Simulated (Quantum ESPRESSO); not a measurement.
PtS:

```
Pt S
1.0
     3.52876    0.00000    0.00000
    -1.76438    3.05600    0.00000
     0.00000    0.00000    3.44390
Pt S
1 1
Direct
  0.00000 0.00000 0.00000
  0.66667 0.33333 0.50000
```

The cell comes from a database or a generator and needn't be the stable form of this composition.

Base run:

- Program: Quantum ESPRESSO 7.5
- Functional: LDA
- Potentials or basis: PseudoDojo 0.4.1 SR LDA standard
- Cutoff: 1034 eV
- Density cutoff: 4136 eV
- k mesh: 6 × 6 × 6
- Occupations: gaussian, width 0.05 eV
- Spin: collinear spin, ferromagnetic start
- Starting moments: [2.0, 0.0] μB
- Hubbard terms: Pt d U = 6 eV

Its results: band gap on the k mesh none (metal or under the smearing width); pressure -18.9 GPa; net moment 0.00 μB per cell.

After a change of settings the same cell gave: band gap on the k mesh none (metal or under the smearing width); pressure -9.5 GPa; net moment 0.00 μB per cell. Which change was it?
A. functional from LDA to PBEsol
B. functional from LDA to revPBE
C. functional from LDA to PW91
D. functional from LDA to PBE

B.

revPBE binds less tightly than LDA, so the same cell stands under more pressure.

Caveats: the potentials were made for another functional, which shifts forces and pressure (some runs).

Time and hardware: 6 timed runs behind this (inputs of 2 atoms) took 21 to 28 s of wall time each (median 24 s), on 2 MPI ranks of Arm Neoverse V2. For example: LDA+U single point, 21 s; PBE+U single point, 24 s; PW91+U single point, 27 s; PBEsol+U single point, 28 s. The times give a sense of scale, and aren't a controlled comparison. The hosts were shared with other jobs, which can slow a run.
